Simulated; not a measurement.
A crystal relaxed with r2SCAN has space group R3m:H (No. 160) and a = 3.135 Å, c = 15.360 Å.

| atom | site | x | y | z |
| --- | --- | --- | --- | --- |
| Al | 3a | 0.6667 | 0.3333 | 0.3331 |
| Ga | 3a | 0.3333 | 0.6667 | 0.1669 |
| Xx | 3a | 0.3333 | 0.6667 | 0.2943 |
| Xx | 3a | 0.0000 | 0.0000 | 0.1224 |

The r2SCAN gap is direct at Γ: 3.21 eV. The HSE06 gap is direct at Γ: 4.01 eV. With PBE the gap is 2.71 eV and direct, at Γ. Meshes: r2SCAN 10×10×10, HSE06 6×6×6, PBE 10×10×10.

Task: Which element is Xx?
A. P
B. N
C. Sb
D. Bi

Result: B. Xx is N: an ordered 4-atom cell of AlGaN2 on the zincblende lattice (R3m). Around Al lie 4 N at 1.88–1.91 Å; around Ga lie 4 N at 1.93–1.96 Å; around N lie 3 Al at 1.91 Å and 1 Ga at 1.96 Å; around N lie 1 Al at 1.88 Å and 3 Ga at 1.93 Å.

The calculation is spin-unpolarised, and the structure need not be a phase that has been made.

Timing: 6 timed runs behind this (inputs of 4 atoms) took 8.4 s to 2.6 min of wall time each (median 43 s), on 2 threads (processor not recorded). Among them: PBE band structure, 8.4 s; HSE06 single point, 2.4 min. Each time covers all that its run computed. The program was a development build.
